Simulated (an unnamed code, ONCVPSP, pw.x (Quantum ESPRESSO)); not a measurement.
Equation-of-state test of one ONCV potential (W (Z = 74))

ONCVPSP 4.0.1.1 (patched build) input, shortened (lines: element, Z, core and valence counts, functional; n l f; lmax; l rc ep ncon nbas qcut; lloc lpopt rc5 dvloc0; l nproj debl; icmod fcfact rcfact), PBE, scalar-relativistic:

```
  W 74.00   10    4        4      upf
    1    0    2.00
    2    0    2.00
    2    1    6.00
    3    0    2.00
    3    1    6.00
    3    2   10.00
    4    0    2.00
    4    1    6.00
    4    2   10.00
    4    3   14.00
    5    0    2.00
    5    1    6.00
    5    2    4.00
    6    0    1.50
    2
    0    1.60    0.00    4    7    7.10
    1    2.05    0.00    3    7    7.00
    2    2.85    0.00    4    9    5.30
    4    5    1.00    3.00
    0    2    3.10
    1    2    3.50
    2    3    1.80
    0    0.00    0.00
```

Atomic tests: cutoffs needed: 20 Ha and 24 Ha (the cutoffs (Ha) at which the residual kinetic energy of the hardest occupied pseudo-wave falls to 1 and 0.1 mHa per electron); ghost test: no bound ghost flagged; GHOST(+) flagged for s at 69.4 eV; largest excitation error: -362 meV (all-electron minus pseudo) for 5s1 5p6 5d4 6s2, out of 4 test configurations.

Crystal test: bcc W in pw.x 7.5, no spin, 14³ k-points, Fermi–Dirac smearing 0.01 Ry, cutoffs 55/220 Ry. The reference is all-electron LAPW (unnamed code) with the same functional, mesh and smearing; V0 and B0 come from Birch–Murnaghan fits to the pressures at five volumes. Errors are pseudo minus all-electron; Δ is the rms difference of the E(V) curves that follow from these fits, minima aligned, over ±6 % about the mean V0. Mesh and smearing are coarse, so the numbers serve the comparison and aren't converged zero-temperature values; the lattice is a test structure that the element need not adopt.

| V (Å³/atom) | P all-electron (GPa) | P pseudo (GPa) |
| --- | --- | --- |
| 15.323 | 17.51 | 11.50 |
| 15.727 | 8.35 | 3.01 |
| 16.130 | 0.30 | -4.46 |
| 16.533 | -6.79 | -11.05 |
| 16.936 | -13.02 | -16.84 |

All-electron: a0 = 3.184 Å (V0 = 16.15 Å³/atom), B0 = 300.6 GPa.

Pseudopotential: mean pressure error (GPa): -4.84; a0 (Å): 3.167; a0 error (%): -0.55; B0 error (%): -0.8; Δ (meV/atom): 17.4. The largest radius (2.85 bohr) exceeds half the bond length (2.60 bohr), so the spheres overlap, which is one possible source of error among others. This is a poor potential for the solid.

Problem. At the middle volume, how do free energy and pressure move when the wave cutoff is lowered (ecutrho kept at four times it)?

Solution.

```csv
cutoff (Ry),shift of F (meV/atom),shift of P (GPa)
25,+2100.8,-61.86
33,+428.4,-20.17
44,+22.2,-2.00
```

The run at the middle volume (104 k-points, 8 iterations) took about 21 s on one core of a shared host (Neoverse-N1, 64 threads, 124 GiB, load 49).
